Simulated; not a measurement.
# Energy ranking of Hf2Ge3 structures

Method: DFT PBE, scalar-relativistic, plane waves, PAW. Settings: cutoff 420 eV, Γ-centred meshes spaced at most about 0.3 Å⁻¹, and about 0.25 Å⁻¹ or finer for metals (2π included), Gaussian smearing. No spin polarisation.

Energies over the elements count from the elements' standard structures at the same level, with no fitted energy shifts.

Temperature and zero-point effects are left out. Only the structures computed here compete, so a lower one can exist. These runs have no spin–orbit coupling, which can matter for Hf.

Invented guesses were relaxed alike, and ends that match in structure were merged. ΔE counts from the first row. Coordination counts Ge atoms around Hf (those within 1.25 times the shortest such distance or 1.15 times the sum of covalent radii; the shortest distance is added where it is long for a bond; a slash parts the counts of unlike sites). The ends were matched against large subsets of the Crystallography Open Database and the Materials Project, so a missing match doesn't prove that a structure is unreported.

| # | reached from | type and space group | atoms | Å³/atom | coordination | ΔE (meV/atom) | gap on mesh (eV) | in databases |
| --- | --- | --- | --- | --- | --- | --- | --- | --- |
| 1 | Nd2O3 type (P321), changed on relaxing | P6/mmm (No. 191) | 5 | 25.5 | Hf 6 | 0 | 0.00 | no match |
| 2 | Al3Pd2 type (P-3m1) | P-3m1 (No. 164) | 5 | 21.3 | Hf 8 | 37 | 0.00 | no match |
| 3 | Mg3P2 type (Pn-3m) | Pn-3m (No. 224) | 10 | 24.8 | Hf 6 | 389 | 0.00 | no match |
| 4 | random cell | P6/mmm (No. 191) | 5 | 27.3 | Hf 6 | 837 | 0.00 | no match |
| 5 | random cell | Pm-3m (No. 221) | 5 | 25.3 | Hf 6/12 from 3.6 Å | 856 | 0.00 | no match |

The lowest: Space group P6/mmm (No. 191), hexagonal, a = 5.885 Å, c = 4.254 Å. Hf has 6 Ge at 2.72 Å and 3 Hf at 3.40 Å; Ge is surrounded by 4 Hf at 2.72 Å and 4 Ge at 2.94 Å. Its energy over the elements is −0.16 eV/atom. A negative formation energy is needed for stability but isn't enough: competing phases decide. An observed structure of this formula, if there is one, may be missing.

Space group P6/mmm (No. 191). a = 5.885 Å, b = 5.885 Å, c = 4.254 Å, α = 90.00°, β = 90.00°, γ = 120.00°
```json
{"atom": "Hf", "site": "2d", "symmetry": "-6m2", "x": "0.3333", "y": "0.6667", "z": "0.5000"}
{"atom": "Ge", "site": "3f", "symmetry": "mmm", "x": "0.5000", "y": "0.5000", "z": "0.0000"}
```

The second: Space group P-3m1 (No. 164), trigonal, a = 4.702 Å, c = 5.567 Å. Around Hf lie 5 Ge at 2.75–2.82 Å, 3 Hf at 3.05 Å and 3 Ge at 3.07 Å; Ge on a site of symmetry -3m is surrounded by 6 Hf at 2.80 Å and 6 Ge at 3.45 Å; around Ge on a site of symmetry 3m lie 2 Hf at 2.75–2.82 Å, 3 Ge at 3.02 Å, 3 Hf at 3.07 Å and 3 Ge at 3.45 Å. Counting Ge atoms around Hf, the first has Hf 6 and the second has Hf 8. Cells relaxed within their symmetry can be saddle points.

```cif
data_structure
_symmetry_space_group_name_H-M 'P-3m1'
_symmetry_Int_Tables_number 164
_cell_length_a 4.7021
_cell_length_b 4.7021
_cell_length_c 5.5673
_cell_angle_alpha 90.000
_cell_angle_beta 90.000
_cell_angle_gamma 120.000
_cell_volume 106.60
loop_
_atom_site_label
_atom_site_type_symbol
_atom_site_symmetry_multiplicity
_atom_site_Wyckoff_symbol
_atom_site_fract_x
_atom_site_fract_y
_atom_site_fract_z
_atom_site_occupancy
Hf1 Hf 2 d 0.33333 0.66667 0.12414 1
Ge1 Ge 1 a 0.00000 0.00000 0.00000 1
Ge2 Ge 2 d 0.33333 0.66667 0.61789 1
```

Some types were kept out of the candidates beforehand, so the set may lack a known form.
